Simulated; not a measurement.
The cell below belongs to a search over invented structures; it isn't taken from experiment.

Input and command of a plane-wave DFT calculation:

```yaml
crystal:
  lattice:
    - [5.41534801, 0.0, 0.0]
    - [-2.70767401, 4.68982895, 0.0]
    - [0.0, 0.0, 5.86652709]
  atoms:
    - { symbol: Rb, position: [0.0, 0.0, 0.0] }
    - { symbol: Tb, position: [0.0, 0.0, 0.5] }
    - { symbol: Se, position: [0.33333333, 0.66666667, 0.07879197] }
    - { symbol: Se, position: [0.66666667, 0.33333333, 0.92120803] }
basis:
  ecutwfc: 690
kpoints:
  mp_grid: { grid: [3, 3, 3] }
hamiltonian:
  xc: pbe
  pseudopotentials:
    kind: paw
    paw: { Tb: "pseudopotentials/pbe/nc/lanthanide_3plus/Tb.nc.paw" }
scf:
  occupations: { method: gaussian, width: 0.15 }
  lower_state_search: "off"
output:
  forces: true
  stress: true
  eigenvalues: true
relax:
  adjacent_minimum: "off"
  f_tol: 0.08
  max_steps: 16
  cell: { stress_tol: 0.8 }
```

```bash
dft run input.yaml --threads 1 --pin off --max-ram 2816MiB --backend cpu --events-out ev --progress --plain --runs-dir out
```

Processor: Arm Neoverse V1, 1 thread, on a host shared with other jobs.

Estimate time, memory and problem size.

About 99 s, peak memory 0.48 GiB. It solves 32 bands at 7 k points (after reduction by symmetry) with about 5273 plane waves (on the last cell), in 112 SCF iterations over 17 ionic steps, the closing evaluation included.

With its 4f electrons in the core of a norm-conserving potential, the lanthanide is trivalent by construction, without f bands, f moments or other valences.
